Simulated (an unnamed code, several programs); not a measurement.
BaZn₂Te₃, ordered on the rocksalt lattice (I4/mmm) with 6 atoms a cell, relaxed with PBE in the unnamed code (plane waves, PAW): the symmetry is I4/mmm (No. 139, tetragonal); conventional cell a = 4.736 Å, c = 17.397 Å, 32.52 Å³ an atom. Around Ba lie 6 Te at 3.22–3.35 Å; around Te lie 1 Zn at 2.61 Å and 1 Ba at 3.22 Å; around Zn lie 2 Te at 2.61–2.87 Å; around Te lie 2 Zn at 2.87 Å and 4 Ba at 3.35 Å. The cell was then scaled with its shape and fractional coordinates held, which makes it stiffer than a relaxed compression. These are computed values for a spin-unpolarised cell that may be hypothetical; none is a measurement.

```csv
V (Å³/atom),E (meV/atom)
30.567,14.37
32.518,0.00
33.493,3.05
34.469,11.50
```

Question: Pass a cubic E = c₀ + c₁u + c₂u² + c₃u³, with u = V − 32.762 Å³, through these points.

Answer: c₀ = 0.20, c₁ = +1.622, c₂ = 3.257, c₃ = -0.1928 (meV and Å³).

Question: Where is the minimum, and what bulk modulus follows?

Answer: dE/du = 0 at u = -0.244, so V₀ = 32.52 Å³. B = V₀ d²E/dV² = 32.52 × (2c₂ + 6c₃u) = 32.52 × 6.796 = 221 meV/Å³, and 1 meV/Å³ is 0.16022 GPa: 35 GPa. A third-order Birch-Murnaghan fit to all five points gives 32.51 Å³ and 35 GPa.

Question: Predict the energy and the pressure at the withheld volume, 31.542 Å³.

Answer: With u = -1.220: E ≈ 3.42 meV and P = −dE/dV ≈ +1.15 GPa. The run gives 3.37 meV and, from its stress, +1.14 GPa.

Run times: 5 of the runs behind this (PBE single point; inputs of 6 atoms) took 6.3 to 7.3 s of wall time each (median 6.6 s), on 2 threads of Arm Neoverse V2. Launch command: `dft run input.yaml --threads 2 --pin off --max-ram 3686MiB --backend cpu --events-out ev --progress --plain --runs-dir out`. The hosts were shared with other jobs. The unnamed code was a development build.
